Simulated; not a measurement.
**Energy, volume and coordination in MgZn2TeSe2**

Method: DFT PBE, scalar-relativistic, plane waves, PAW. Settings: cutoff 420 eV, Γ-centred meshes spaced at most about 0.3 Å⁻¹, and about 0.25 Å⁻¹ or finer for metals (2π included), Gaussian smearing. No spin polarisation.

These are static total energies at zero pressure. Rows are sorted by volume; energies count from the lowest form computed. Coordination counts Se or Te atoms around Mg and Zn (for each partner element, those within 1.25 times its shortest distance or 1.15 times the sum of covalent radii, where it is the nearest in units of that sum or under 1.3; a plus sign parts groups by distance over the sum of covalent radii; the shortest distance is added where it exceeds 1.18 times the sum of covalent radii).

| row | form | source | atoms | coordination | V (Å³/atom) | gap on mesh (eV) | ΔE (meV/atom) |
| --- | --- | --- | --- | --- | --- | --- | --- |
| 1 | P-3m1 | invented | 6 | Mg 6, Zn 6 | 21.5 | 0 | 0 |
| 2 | P4/mmm | invented | 6 | Mg 2, Zn 2+4 | 26.1 | 0 | 568 |
| 3 | P-6m2 | invented | 6 | Mg 6, Zn 1+3 | 26.1 | 0 | ? |
| 4 | I4/mmm | invented | 6 | Mg 4 from 3.3 Å, Zn 5 | 27.2 | 0 | 316 |
| 5 | P4/mmm | invented | 6 | Mg 2, Zn 4 from 3.1 Å | 27.9 | 0 | 696 |

The cell of row 3:

Space group P-6m2 (No. 187). a = 4.135 Å, b = 4.135 Å, c = 10.589 Å, α = 90.00°, β = 90.00°, γ = 120.00°
```csv
atom,site,symmetry,x,y,z
Mg,1b,-6m2,0.0000,0.0000,0.5000
Zn,2i,3m.,0.6667,0.3333,0.1406
Te,1c,-6m2,0.3333,0.6667,0.0000
Se,2i,3m.,0.6667,0.3333,0.6415
```

Problem. Estimate the missing energy, and say where the row ranks.

Solution. 54 meV/atom, which puts it above row 1 and below row 4. Counting Se or Te atoms around Mg and Zn, row 3 has Mg 6, Zn 1+3 and the lowest form (row 1) has Mg 6, Zn 6.

An observed structure of this formula, if there is one, may be missing.

Spin–orbit coupling, which can matter for Te, is left out. Cells relaxed within their symmetry can be saddle points. Some candidate types were left out of the draw beforehand, so a known form may be missing.
